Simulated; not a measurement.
MoS2, a cell with some sites substituted

```yaml
crystal:
  lattice:
    - [3.11759, 0.02128, 0.00167]
    - [-1.54037, 2.65976, -0.00524]
    - [0.00657, -0.02010, 12.27902]
  atoms:
    - { symbol: Mo, position: [0.33399, 0.67076, 0.24286] }
    - { symbol: Mo, position: [0.69846, 0.35433, 0.75505] }
    - { symbol: S, position: [0.35186, 0.66436, 0.62092] }
    - { symbol: S, position: [0.65704, 0.32974, 0.11653] }
    - { symbol: S, position: [0.36356, 0.66529, 0.88224] }
    - { symbol: S, position: [0.67178, 0.36655, 0.37464] }
```

Single point with r2SCAN, no spin polarisation. Cutoff 500 eV, PAW datasets, 7×7×2 Γ-centred k mesh, fermi-dirac filling (width 0.1 eV).

**Forces.** The largest is on Mo2: 1.86 eV/Å, components (0.36, -1.20, -1.37). It makes 148° with the line to a nearest neighbour, S5 at 2.33 Å, pointing away from it.
**Contacts.** Mo–S at 2.33 Å: least valence density 0.71 e/Å³ and ELF 0.47 there. These are pseudo-fields; inside the PAW spheres they differ from the all-electron ones.
**Formation energy.** -0.92 eV an atom against the elements' usual phases (free molecules for gases, crystals otherwise, with no correction for O₂ or N₂), so it is bound against them; other compounds may still compete. Relaxing would lower it.
**Stress.** The pressure is 5.4 GPa (compression positive), so with the atoms held at these fractions the cell would first expand; the forces are large, so a full relaxation may end otherwise. The principal stresses -0.5, 6.5, 10.2 GPa differ, so its shape would change too.
**Electronic structure.** The gap on the k mesh is 0.99 eV; the mesh may miss the band edges, so the true gap of this level can be smaller.
**Charges.** Bader charges in e: Mo +1.27, S -0.64. In the mean Mo gives up most and S takes most.
**Band edges.** Within 0.7 eV of the edges, the states project mainly on Mo d (49 %) and S p (44 %) below the gap and on Mo d (60 %) and S p (33 %) above it.

Origin: a cell with some sites substituted, so it need not be a known compound. Caveats: an odd or shifted mesh can miss the band edges, so this level's true gap may be smaller; atoms or cell far from equilibrium.

Timing: the run behind this (6 atoms in its input) took 59 s on 2 threads (processor not recorded). The program was a development build.
